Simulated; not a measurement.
# Stability checks on a candidate for Mo3WSe8

The cell was found from a structure generator's guess, not taken from experiment.

Level of theory: DFT PBE, scalar-relativistic, plane waves, PAW. Settings of the last relaxation (12-atom cell): 420 eV, 12×12×1 k points, Gaussian smearing of 0.02 eV, no spin polarisation.

```
CELL_PARAMETERS angstrom
3.32058 0.00000 0.00000
-1.66029 2.87571 0.00000
0.00000 0.00000 30.31879
ATOMIC_POSITIONS crystal
Mo 0.66667 0.33333 0.25044
Mo 0.66667 0.33333 0.74956
Mo 0.33333 0.66667 0.50000
W 0.33333 0.66667 0.00000
Se 0.33333 0.66667 0.30549
Se 0.33333 0.66667 0.80460
Se 0.66667 0.33333 0.05536
Se 0.66667 0.33333 0.55504
Se 0.33333 0.66667 0.19540
Se 0.33333 0.66667 0.69451
Se 0.66667 0.33333 0.94464
Se 0.66667 0.33333 0.44496
```

Formation energies are uncorrected and refer to the elements' standard structures at the same level.

Q: These tests were run: energy against the elements; phonons at Γ. What do they show?

A:

```json
{"test": "energy against the elements", "result": "−0.653 eV/atom"}
{"test": "phonons at Γ", "result": "lowest optical mode ≈0 cm⁻¹"}
```

It fails none of these tests outright. Other phases of the system weren't compared here, so this isn't yet thermodynamic stability. Phonons away from Γ weren't computed. Undecided within the accuracy: phonons at Γ.

No dispersion correction is applied, so the spacing and binding between layers, chains or molecules are poorly described. These runs have no spin–orbit coupling, which can matter for W. The reference form of Se is held partly by dispersion forces, which this level lacks. The run for the phonons used a 12×12×1 k mesh.

Wall-clock times, where recorded: PBE single point (12 atoms), 31 s; PBE cell relaxation (2 runs, 12 atoms), 2.6 to 2.9 min each; PBE phonon run, 19 min. They ran on 4 threads of Intel Xeon at 2.7 GHz. Launch command: `dft run input.yaml --threads 4 --pin off --max-ram 8192MiB --backend cpu --events-out ev --progress --plain --runs-dir out`. The times give a sense of scale, and aren't a controlled comparison. The hosts were shared, and the program was a development build.
